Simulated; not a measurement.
# AgTlS2 (ordering on wurtzite) by several functionals

All numbers come from an electronic-structure code. No magnetic order. The prototype was imposed, so other structures may be more stable.

Structure: AgTlS2 as one 4-atom ordering (P3m1) on the wurtzite lattice, at its r2SCAN minimum. The symmetry is P3m1 (No. 156, trigonal); conventional cell a = 4.193 Å, c = 6.810 Å, 25.93 Å³ an atom. Ag is surrounded by 4 S at 2.49–2.63 Å; Tl is surrounded by 4 S at 2.49–2.66 Å; S is surrounded by 1 Ag at 2.63 Å and 3 Tl at 2.66 Å; S is surrounded by 1 Tl at 2.49 Å and 3 Ag at 2.49 Å.

```
Ag Tl S
1.0
     4.19325    0.00000    0.00000
    -2.09662    3.63146    0.00000
     0.00000    0.00000    6.81029
Ag Tl S
1 1 2
Direct
  0.33333 0.66667 0.97591
  0.66667 0.33333 0.52347
  0.33333 0.66667 0.36145
  0.66667 0.33333 0.88917
```

Relaxed lattice by functional, symmetry kept:

| functional | k mesh | a (Å) | c (Å) | volume (Å³/atom) |
| --- | --- | --- | --- | --- |
| PBE | 6×6×4 | 4.235 | 6.870 | 26.68 |
| r2SCAN | 6×6×4 | 4.193 | 6.810 | 25.93 |
| PBEsol | 6×6×4 | 4.148 | 6.722 | 25.04 |
| LDA | 6×6×4 | 4.096 | 6.651 | 24.16 |
| HSE06 | 6×6×2 | 4.182 | 6.867 | 26.00 |

Band edges at fixed r2SCAN geometry:
```tsv
level	k mesh	gap (eV)	kind	edges	least direct gap (eV)
LDA	12×12×4	none (overlap 0.31)	–	–	–
PBE	12×12×4	none (overlap 0.31)	–	–	–
PBE+SOC	12×12×4	none (overlap 0.26)	–	–	–
r2SCAN	12×12×4	none (overlap 0.28)	–	–	–
```
All runs use a smearing of 0.02 eV.
Wave cutoffs: 420 eV, 500 eV (r2SCAN).
Points off the special ones are mesh points or PBE's searched band edges, reused at the other levels.

With r2SCAN the bands overlap by 0.28 eV (counted from 1, band 22 peaks at Γ and band 23 bottoms out at Γ–M (0.33 of the way from Γ)): no gap. With PBE+SOC the bands overlap by 0.26 eV (counted from 1, band 44 peaks at Γ and band 45 bottoms out at Γ–M (0.33 of the way from Γ)): no gap.

No level opens a gap, but no hybrid is among them, and semilocal functionals can close a real gap.

Only the levels marked +SOC include spin-orbit coupling.

Overlapping bands make a metal at that level, for which these meshes are coarse; small forces, stresses and energy differences are uncertain. A small overlap in a semilocal functional can be an artefact that a hybrid or GW lifts.

The meshes of the hybrids are coarse, so their gaps aren't converged to the digits shown.

Timing: 9 timed runs behind this (inputs of 4 atoms) needed 22 s to 12 min of wall time each (median 39 s), on 2 threads of Arm Neoverse N1. Of these: LDA single point, 22 s; PBE band structure, 27 s; LDA relaxation, 33 s; PBE relaxation, 39 s; r2SCAN relaxation, 90 s; HSE06 relaxation, 12 min. Launch command: `dft run input.yaml --threads 2 --pin off --max-ram 2211MiB --backend cpu --events-out ev --progress --plain --runs-dir out`. The times give a sense of scale, and aren't a controlled comparison. The hosts were shared, so the times are rough. The program was a development build.
